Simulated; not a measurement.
Level of theory: DFT PBE, scalar-relativistic, plane waves, PAW. Settings: cutoff 420 eV, Γ-centred meshes spaced at most about 0.3 Å⁻¹, and about 0.25 Å⁻¹ or finer for metals (2π included), Gaussian smearing. No spin polarisation.

Temperature and zero-point effects are left out.

Compare these two cells of Ca₂Sn₂N, each relaxed at this level.

A.

```
Ca Sn N
1.0
     3.66749    0.00000    0.00000
    -1.83374    3.17614    0.00000
     0.00000    0.00000   10.21283
Ca Sn N
2 2 1
Direct
  0.66667 0.33333 0.87918
  0.33333 0.66667 0.12083
  0.66667 0.33333 0.39603
  0.33333 0.66667 0.60397
  0.00000 0.00000 0.00000
```

B.

```
Ca Sn N
1.0
     3.38687    0.00000    0.00000
     0.00000    6.70336    0.00000
     0.00000    0.00000    5.16119
Ca Sn N
2 2 1
Direct
  0.00000 0.76134 0.95990
  0.00000 0.23866 0.95990
  0.50000 0.00000 0.47303
  0.50000 0.50000 0.45115
  0.50000 0.00000 0.88705
```

**Question.** Which is lower in energy, and by how much?

**Answer.** They are level within the accuracy (2 meV/atom apart, with B the lower in these runs). A has space group P-3m1 (No. 164), 23.8 Å³/atom and no gap on its mesh; B has space group Pmm2 (No. 25), 23.4 Å³/atom and no gap. Counting Ca or Sn atoms around N (for each partner element, those within 1.25 times its shortest distance or 1.15 times the sum of covalent radii, where it is the nearest in units of that sum or under 1.3), A has N 6 and B has N 5. In A, Ca has 3 N at 2.45 Å, 3 Ca at 3.25 Å, 3 Sn at 3.52 Å and 6 Ca at 3.67 Å; Sn has 3 Sn at 3.00 Å, 3 Ca at 3.52 Å and 6 Sn at 3.67 Å; N is surrounded by 6 Ca at 2.45 Å. In B, Ca has 2 N at 2.36 Å, 4 Ca at 3.20–3.50 Å and 8 Sn at 3.43–3.58 Å; Sn on its first site is surrounded by 1 N at 2.14 Å, 1 N at 3.02 Å, 4 Sn at 3.35–3.39 Å and 8 Ca at 3.43–3.53 Å; around N lie 1 Sn at 2.14 Å and 4 Ca at 2.36 Å; 1 more site not described. Both come from invented guesses. The lowest form computed isn't among them: it has space group P6_3/mmc (No. 194), 23.9 Å³/atom and lies 7 meV/atom below the best shown.

For metals, differences of a few meV/atom aren't resolved. A magnetic state wasn't ruled out in cells without spin, among them P-3m1, Pmm2. Cells relaxed within their symmetry can be saddle points. Some structure types and database cells were kept out of the candidates from the start, so a known form may be missing.
